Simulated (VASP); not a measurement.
Here is a VASP 6.6.1 calculation.

The input INCAR:

```
SYSTEM = CoS
PREC = Accurate ; ENCUT = 520
EDIFF = 1E-7 ; ISMEAR = 0
SIGMA = 0.05 ; LREAL = .False.
LASPH = .True. ; NELM = 120
ALGO = Normal ; ISIF = 2
LWAVE = .False. ; LCHARG = .False.
ISPIN = 2 ; MAGMOM = 2 0
LORBIT = 11 ; NUPDOWN = 4
LMAXMIX = 4 ; LDAU = .True.
LDAUTYPE = 2 ; LDAUL = 2 -1
LDAUU = 7 0 ; LDAUJ = 0 0
LDAUPRINT = 1 ; GGA = PS
NBANDS = 18
```

Contents of KPOINTS:

```
Automatic mesh
0
Gamma
  6 6 6
  0 0 0
```

POSCAR

```
CoS
1.0
    3.1097975700      0.0000000000      0.0000000000
    0.0000000000      3.1097975700      0.0000000000
    0.0000000000      0.0000000000      3.1097975700
Co S
1 1
Direct
    0.0000000000      0.0000000000      0.0000000000
    0.5000000000      0.5000000000      0.5000000000
```

Potentials or basis: VASP PAW PBE potentials, release 64 (Co, S).

Launch:

```bash
$ cat potpaw_PBE.64/Co/POTCAR potpaw_PBE.64/S/POTCAR > POTCAR
$ mpirun -np 1 vasp_std > vasp.out
```

**Question.** Estimate the pressure.

**Answer.** 5.2 GPa.

Eigenvalues of the final occupation matrices:
```csv
site,spin,trace,eigenvalues
site 1 d,1,4.93,0.98 0.98 0.99 0.99 0.99
site 1 d,2,2.07,0.05 0.05 0.05 0.96 0.96
```

Caveat: the moment is held away from its start; the PAW data sets were made with another functional, which shifts forces and pressure a little; the total moment is fixed, so each spin has its own Fermi level; a cell with one magnetic atom can't hold antiferromagnetic order, which such compounds often take. The state reached can hang on the start; a lower one may exist.

Time and hardware: the PBEsol+U single point behind this (2 atoms in its input) took 11 s on one MPI rank of AMD EPYC 9R45 (Zen 5). The host was shared, so the time is rough.
